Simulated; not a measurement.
# SeBr: the cost of one run

Method: DFT PBE, plane waves, PAW, scalar-relativistic, no spin polarisation.

### 1 The structure to begin with

The cell holds 4 atoms (Br2Se2): a = 4.534 Å, b = 4.603 Å, c = 6.641 Å, α = 90.56°, β = 90.53°, γ = 89.31°.

Coordinates:

```xyz
4
Lattice="-3.1862 -0.0212 3.2250 3.2351 -0.0228 3.2739 -0.0016 6.6412 -0.0441" Properties=species:S:1:pos:R:3 pbc="T T T"
Se    2.9646    3.3234    3.2165
Br   -0.4996    6.5979    3.0831
Br    3.0823    6.2891    3.1964
Se    0.5372    3.1774    3.6323
```

### 2 The run

input.yaml reads:

```yaml
crystal:
  lattice:
    - [-3.186153, -0.021239, 3.225007]
    - [3.235093, -0.022814, 3.273946]
    - [-0.001575, 6.641162, -0.044054]
  atoms:
    - { symbol: Se, position: [0.03686, 0.952924, 0.503815] }
    - { symbol: Br, position: [0.563003, 0.400544, 0.996666] }
    - { symbol: Br, position: [0.018214, 0.971169, 0.950384] }
    - { symbol: Se, position: [0.482079, 0.641087, 0.482191] }
kpoints:
  mp_grid: { grid: [3, 3, 2] }
magnetization:
  spin_polarized: false
scf:
  occupations: { method: gaussian, width: 0.1 }
hamiltonian:
  pseudopotentials: { kind: paw }
  xc: pbe
basis:
  ecutwfc: 420
md:
  timestep: 1.5
  n_steps: 30
  ensemble: nve
  temperature: 300.0
  initial_velocities: maxwell_boltzmann
  seed: 557796
```

On the command line:

```bash
dft run input.yaml --threads 2 --pin off --max-ram 2560MiB --backend cpu --events-out ev --progress --plain --runs-dir out
```

**Question.** How long does this run take on 2 threads of an Arm CPU, shared host, and how much memory does it need?

About 58 s, with a peak of 0.37 GiB.
